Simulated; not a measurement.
**In started on an O site in bixbyite In2O3, 80 atoms, charge −1**

Computed with DFT, PBEsol, PAW, plane waves.

Command:

```sh
dft run in.yaml --threads 8 --pin off --max-ram 118750MiB --runs-dir r --events-out ev --progress --plain --backend cuda --devices 0,
```

The input less its lattice and atoms:

```yaml
crystal:
  symmetry: { detect: false }
kpoints:
  mp_grid: { grid: [1, 1, 1], shift: [0.25, 0.25, 0.25] }
hamiltonian:
  xc: pbesol
total_charge: -1
scf:
  occupations: { method: fermi_dirac, width: 0.01 }
relax:
  f_tol: 0.03
  max_steps: 80
  escape_saddle: false
  adjacent_minimum: "off"
output:
  forces: true
  eigenvalues: true
  populations: true
  charged_corrections: { epsilon: 9 }
```

Start:

```
In O
1.0
    10.16144    0.00000    0.00000
     0.00000   10.16144    0.00000
     0.00000    0.00000   10.16144
In O
33 47
Cartesian
  2.5812 2.4966 2.5283
  4.7331 0.0023 2.5375
  0.3341 10.1599 7.6185
  2.5386 4.7172 0.0066
  7.6058 0.3411 10.1369
  10.1593 2.5486 4.7398
  10.1406 7.6107 0.3737
  0.3504 5.0859 2.5545
  2.5670 0.3562 5.1130
  5.0805 2.5544 0.3445
  6.2193 3.5382 3.8881
  5.4125 5.0487 2.5396
  7.6479 5.4405 0.0036
  2.5470 9.8026 10.1608
  5.0728 2.5393 5.4420
  5.4120 0.0012 7.6401
  9.8180 0.0142 2.5079
  7.6413 2.5159 2.5399
  7.6066 4.7816 5.0928
  2.5227 5.4183 5.0455
  10.1373 7.6475 5.4360
  0.0324 2.5246 9.8331
  2.5254 7.6201 2.5862
  5.1083 7.6187 4.7314
  2.5560 2.5592 7.6070
  4.7276 5.0729 7.6610
  7.6411 7.6085 7.6633
  2.5353 7.5649 7.6075
  7.5951 7.6140 2.5369
  7.5932 2.5476 7.6367
  9.8104 5.0837 7.5994
  7.6007 9.8086 5.0839
  5.0888 7.6131 9.7957
  3.9771 1.5448 3.9077
  1.1345 1.5623 6.2928
  3.8964 3.9739 1.5541
  3.8747 6.1771 3.5312
  6.2960 1.1332 1.5822
  1.5642 3.8837 4.0094
  3.5014 3.8702 6.1744
  1.5509 6.2520 1.0934
  1.0939 3.5240 1.2238
  1.2363 1.0926 3.5042
  3.4827 1.1541 1.1226
  6.1892 6.6706 1.1775
  3.9318 8.5867 1.1877
  8.6017 8.9692 1.1335
  6.6216 3.8902 1.1024
  9.0024 1.1353 8.5882
  6.6640 1.1847 6.1965
  8.5694 1.2245 3.9398
  3.8590 1.1147 6.6587
  9.0500 3.5139 6.3081
  9.0015 1.5753 1.2012
  8.9667 3.9661 3.5461
  8.9862 6.2043 1.5651
  1.1166 8.5933 8.9514
  1.1563 6.1981 6.6535
  1.1863 3.9504 8.6250
  1.1662 6.6630 3.8926
  6.3255 9.0701 3.5175
  1.2075 9.0556 1.5783
  3.5000 8.9638 3.9633
  1.5858 8.9456 6.2269
  3.5124 6.2738 9.0141
  3.9676 3.5273 8.9841
  6.2115 1.5974 9.0240
  1.5868 1.2205 9.0571
  9.0547 6.6907 8.9762
  8.9638 9.0407 6.6629
  6.6653 8.9375 9.0064
  6.1796 8.5976 6.2841
  3.9573 6.6705 6.2944
  9.0378 8.5837 3.8615
  6.2614 6.1916 8.5832
  6.2777 3.9411 6.6686
  3.9024 9.0695 8.6198
  8.5987 6.2775 6.2335
  6.6612 6.2957 3.9389
  8.6031 3.8393 9.0392
```

Steps:

| step | energy less the first (eV) | largest force component (eV/Å) |
| --- | --- | --- |
| start | 0.000 | 7.256 |
| 1 | -5.036 | 2.942 |
| 2 | -7.015 | 0.927 |
| 3 | -7.534 | 0.607 |
| 4 | -7.868 | 0.456 |
| 5 | -8.081 | 0.325 |
| 6 | -8.197 | 0.162 |
| 7 | -8.278 | 0.145 |
| 8 | -8.364 | 0.428 |
| 9 | -8.422 | 0.377 |
| 10 | -8.466 | 0.114 |
| 11 | -8.478 | 0.054 |
| 12 | -8.479 | 0.032 |
| 13 | -8.479 | 0.026 |

End:

```xyz
80
Lattice="10.1614 0.0000 0.0000 0.0000 10.1614 0.0000 0.0000 0.0000 10.1614" Properties=species:S:1:pos:R:3 pbc="T T T"
In    2.4145    2.3910    2.4738
In    4.7632   10.0120    2.4428
In    0.3441   10.1534    7.6268
In    2.5257    4.7548    0.0330
In    7.6577    0.3093   10.1350
In    0.0258    2.5293    4.7841
In    0.0296    7.6141    0.3429
In    0.3613    5.0795    2.5831
In    2.5790    0.3164    5.1083
In    5.1189    2.4959    0.3154
In    5.3292    2.9742    3.4491
In    5.3658    5.4488    2.2187
In    7.6696    5.4915   10.0935
In    2.5300    9.7956   10.1437
In    5.0048    2.6589    5.9373
In    5.4593   10.1540    7.6157
In    9.8334   10.1344    2.5608
In    7.7534    2.5605    2.4645
In    7.6658    4.7783    5.1323
In    2.5668    5.3802    5.0888
In    0.0360    7.6331    5.4368
In   10.1532    2.5595    9.8352
In    2.4972    7.6412    2.5835
In    5.0999    7.5973    4.7430
In    2.4567    2.5370    7.7404
In    4.7234    5.1625    7.7264
In    7.6508    7.6528    7.5882
In    2.5470    7.6191    7.6093
In    7.7185    7.6264    2.5664
In    7.6881    2.5493    7.6569
In    9.8518    5.1032    7.6265
In    7.6242    9.8521    5.0756
In    5.0943    7.7116    9.7484
O     3.9460    1.3774    3.7175
O     1.1331    1.5570    6.3145
O     3.9751    3.8172    1.8087
O     3.8777    6.2207    3.4737
O     6.2665    0.9789    1.4445
O     1.6054    3.8208    3.9716
O     3.3646    3.9822    6.4839
O     1.5814    6.2689    1.1534
O     1.1274    3.5184    1.2171
O     1.2020    1.0464    3.5720
O     3.5061    1.1761    1.0404
O     6.3170    6.8969    1.1035
O     3.9228    8.5163    1.1735
O     8.6460    8.9618    1.1104
O     6.5477    4.0611    0.9729
O     8.9789    1.1127    8.6123
O     6.6826    1.2157    6.2568
O     8.6580    1.1853    3.9825
O     3.8320    1.1060    6.7546
O     9.0739    3.5290    6.3088
O     9.0939    1.5604    1.2067
O     8.9762    3.9984    3.5806
O     8.9909    6.1830    1.5627
O     1.1271    8.5829    8.9560
O     1.2159    6.2015    6.6498
O     1.1796    4.0004    8.6664
O     1.1338    6.6220    3.9143
O     6.3157    8.9883    3.5107
O     1.2137    9.0485    1.5756
O     3.5298    8.9159    3.9926
O     1.5865    8.9628    6.2104
O     3.5050    6.3228    9.1002
O     3.9443    3.5432    9.0831
O     6.2090    1.6018    8.9118
O     1.5202    1.1910    9.0940
O     9.0784    6.6826    8.9312
O     8.9753    9.0725    6.6297
O     6.6888    8.9910    8.9903
O     6.2139    8.6014    6.2519
O     3.9837    6.6456    6.2747
O     9.0774    8.5826    3.8995
O     6.2903    6.2831    8.5816
O     6.3701    4.0928    6.7919
O     3.8851    9.0701    8.5645
O     8.6140    6.3171    6.1827
O     6.6280    6.1541    3.8746
O     8.6270    3.8970    9.0641
```

The calculation finished and met its thresholds.

Time: 23 s of wall time on one NVIDIA GB300 with 8 processor threads, on a host shared with other runs; peak host memory 2.1 GiB.

How much energy did the relaxation gain, and which atom moved most?

8.48 eV in 13 steps, from a start with small random displacements; atom 11 (In) moved 1.14 Å, the median atom 0.07 Å (drift of the whole cell removed).

The one k point has no symmetry partners, which can distort the end along one axis.
